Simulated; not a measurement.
input.yaml

```yaml
crystal:
  lattice:
    - [2.491755966, 0.0, 0.0]
    - [-1.245877983, 2.1579239666, 0.0]
    - [0.0, 0.0, 8.138074985]
  atoms:
    - { symbol: Ni, position: [0.0, 0.0, 0.0], spin: 0.8 }
    - { symbol: Ni, position: [0.0, 0.0, 0.5], spin: 0.8 }
    - { symbol: Ni, position: [0.3333333333, 0.6666666667, 0.25], spin: -0.8 }
    - { symbol: Ni, position: [0.6666666667, 0.3333333333, 0.75], spin: -0.8 }
hamiltonian:
  xc: blyp
  pseudopotentials:
    kind: paw
    paw:
      Ni: "pseudopotentials/Ni.paw"
basis:
  ecutwfc: 420
  fft_grid_basis: typed
kpoints:
  mp_grid: { grid: [14, 14, 4], shift: [0, 0, 0] }
magnetization:
  spin_polarized: true
scf:
  occupations: { method: fermi_dirac, width: 0.05 }
relax:
  max_steps: 60
  f_tol: 0.01
  cell: {}
```

Terminal output

```
Engine: dft, x86_64-unknown-linux-gnu
Pseudopotentials: kind: paw
Pseudopotential: Ni, paw, valence charge 18, recommended cutoff 420 eV (normal) 
Functional definition: BLYP
  parameter beta = 0.0042
  parameter a = 0.04918
  parameter b = 0.132
  parameter c = 0.2533
  parameter d = 0.349
  exchange = b88_x(beta = beta)
  correlation = lyp_c(a = a, b = b, c = c, d = d)
Crystal: 4 atoms, lattice volume = 43.759 Å³
Basis set: ecut = 420 eV, 837 PW (Γ), exchange–correlation on 36×36×120 points (8 copies of the dense FFT grid, shifted against one another)
Bands: 46, of which v1, the nominal top of the filled ones, is band 36 counted from 1 (35 counted from 0)
Symmetry: 24 space group operations
Space group: P63/mmc (ITA 194), of the structure as read, at distance tolerance 3.5e-5 Å
Magnetic group: BNS 194.263 (UNI 1493), of the structure as read, at distance tolerance 3.5e-5 Å
k-points: 72 of 784
Non-local potential: Ni, projectors of the file, l = 0: 3, l = 1: 2, l = 2: 3, l = 3: 1
PAW form: soft (Blöchl's): semilocal exchange-correlation on the pseudo side does not see the compensation charge
PAW frozen core: Ni, regenerated for the run's functional, and the local potential with it (the file was generated under x = pbe(κ = 0.804, μ = 0.2195149727645171), c = pbe(β = 0.06672455060314922))
PAW one-centre angular grid: Ni, 590 points (default); XC on 64 Gauss nodes
Initial density: superposition of atomic densities (chi_scale 0.1, normalization cell)
Starting moments: Σ|m| = 3.2 μB on 4 of 4 sites
Starting magnetic order: compensated ferrimagnet; no operation exchanges its spin sublattices
Initial wavefunctions: pseudopotential atomic-orbital guess
Functional: x = b88, c = lyp
iter 1 solved again at ethr=1.48e-3 eV; its pass at ethr=3.10e-3 eV (dr2=1.06e0 eV) is discarded
SCF iter   1: F=—  HF=-23388.293862 eV  |F-HF|=—  |Δ(HF+E_count)|=         —  Δρ=3.68e-2 (↑3.68e-2 ↓3.36e-2)  dr2=1.06e0  dr2_m=8.24e-2  M=-0.047 μB ∫|m|=2.866 μB  β_m=0.30  ethr=1.48e-3  ⟨swp⟩=1.7  Hψ=29273  notcnv=0
...
SCF iter   8: F=-23393.088437 eV  HF=-23393.088437 eV  |F-HF|=0.00e0  |Δ(HF+E_count)|=  7.28e-12  Δρ=5.28e-8 (↑5.28e-8 ↓1.69e-8)  dr2=1.60e-12  dr2_m=1.49e-13  M=-2.507 μB ∫|m|=2.844 μB  ethr=1.00e-12  ⟨swp⟩=2.5  Hψ=19651  notcnv=0
the starting moments were not kept: 2 of 4 ended reversed and 2 kept their direction, counting a site from 0.1 of the cell's largest site moment. The largest reversed, site 0 (counted from 0, in the order of the report's site_moments_mub), started with +0.8 μB and closes at -6.6e-1 μB in its sphere. The starting moments cancel, and the net magnetisation is 2.6e0 μB in size, over 0.1 of its absolute magnetisation of 2.8e0 μB.
SCF 7 converged in 8 iterations: F = -23393.088437 eV  dr2 = 1.60e-12
relax step   7: F+E_penalty+E_count = -23393.08843717 eV  Δ(F+E_penalty+E_count) = -4.815e-6 eV  max|allowed force component| = 1.850e-17 eV/Å  Δτ_max = 0.0000 Å  P = -0.001 GPa  Ω = 45.852 Å³  stress off target by 1.22e-2 GPa  SCF on the basis re-selected at this cell (its energy is not comparable with the rows above)  (8 SCF iters)
basis re-selected at this cell: Δ(F+E_penalty+E_count) = -4.815e-6 eV, ΔP = -0.000 GPa vs the last step (what re-selecting the basis moved, of the pressure what is left beyond the Pulay correction that the steps carried, after the strain that the cell walked since its last selection, with what the two solves' SCF thresholds leave and, on support functions, any second-order correction that the steps lacked; it is no measure of the basis error at this ecutwfc). This SCF's stress stands 1.22e-2 GPa from its target on what of the cell is left free (relax.cell.stress_tol is 5.00e-2 GPa) and its largest allowed force component is 1.85e-17 eV/Å (relax.f_tol is 1.00e-2 eV/Å): within both
SCF converged after 8 iterations
Magnetization: -2.5074 μB (34.7463 up, 37.2537 down)
Absolute magnetization: 2.8474 μB (∫|ρ↑−ρ↓|, with the PAW one-centre terms)
Spin contamination: 0.0278 ħ² per cell (⟨S²⟩ above its minimum at these occupations)
Per-site moments (μB) at R_I (Å): [(-0.6571108845500117, 1.0428375199081756), (-0.6571108845500114, 1.0428375199081756), (-0.6681036239926672, 1.0428375199081756), (-0.6681036239926677, 1.0428375199081756)]
Free energy (F): -23393.088437 eV
Harris-Foulkes:  -23393.088437 eV  (|F-HF|=0.00e0)
Internal energy: -23393.021682 eV  (E = F + TS)
E sigma→0 (E₀):  -23393.055060 eV
Entropy (-TS):   -0.066755 eV (-16.689 meV/atom)
Fermi energy:    17.443230 eV
--- Per-component energies (eV) ---
  E_band       = -1175.702528
  E_kinetic    = 1130.072238
  E_local      = -14098.123977  (includes V_loc(G=0)·N_el)
  E_nonlocal   = 2528.772150
  E_hartree    = 5897.167958
  E_xc         = -331.340868
  E_vxc        = -426.342417  (∫ρ·V_xc dr)
  E_paw        = -6567.062091  (= ΣΔE_a)
  E_vpaw       = -2104.418022  (= ΣTr[D̂ρ^β])
  E_aug_tail   = 0.001727  (compensation charges beyond the density's cutoff)
  E_ewald      = -11952.524168
  E_core_change = 0.015349  (= ΣΔE_core)
  E_smearing   = -0.066755  (= −TS)
  E_closure    = -0.000000  (closes the sum)
  Σ components = -23393.088437   (vs F -23393.088437, Δ=0.00e0)
--- Forces (eV/Å), atoms counted from 1 ---
  atom   1  Ni    -0.00000000    -0.00000000     0.00000000
  atom   2  Ni     0.00000000     0.00000000     0.00000000
  atom   3  Ni     0.00000000    -0.00000000     0.00000000
  atom   4  Ni     0.00000000     0.00000000     0.00000000
  max |Σ_I F_I| component: 6.94e-18 eV/Å
--- Stress (GPa, compression-positive) ---
       -0.007017      -0.000000       0.000000
       -0.000000      -0.007017       0.000000
        0.000000       0.000000       0.012186
  P = ⅓ Tr σ = -0.0006 GPa (-0.006 kbar)
--- Relaxed structure (5 steps of the walk, 5 accepted, 2 SCFs on fresh bases) ---
  F+E_penalty+E_count = -23393.08843717 eV   max|allowed force component| = 1.850e-17 eV/Å   (the final SCF, on the basis selected at the relaxed cell)
  cell:  # Å, volume = 45.8515 Å³
    - [2.5280909573531534, 8.511476392972194e-36, 0.0]
    - [-1.2640454786765767, 2.1893909921455523, 0.0]
    - [0.0, 0.0, 8.283952264389923]
  atoms:
    - { symbol: Ni, position: [-3.078176040248305e-35, -8.42521774361528e-36, 2.4651739251618243e-37] }
    - { symbol: Ni, position: [-3.589499599860818e-35, -1.8651688935865545e-35, 0.49999999999999994] }
    - { symbol: Ni, position: [0.33333333333333326, 0.6666666666666665, 0.24999999999999997] }
    - { symbol: Ni, position: [0.6666666666666666, 0.33333333333333326, 0.75] }
```

Time and hardware: the BLYP relaxation behind this (4 atoms in its input) took 67 s of wall time on 2 threads of AMD EPYC 7R43 (Zen 3). The host was shared, and the program was a development build.
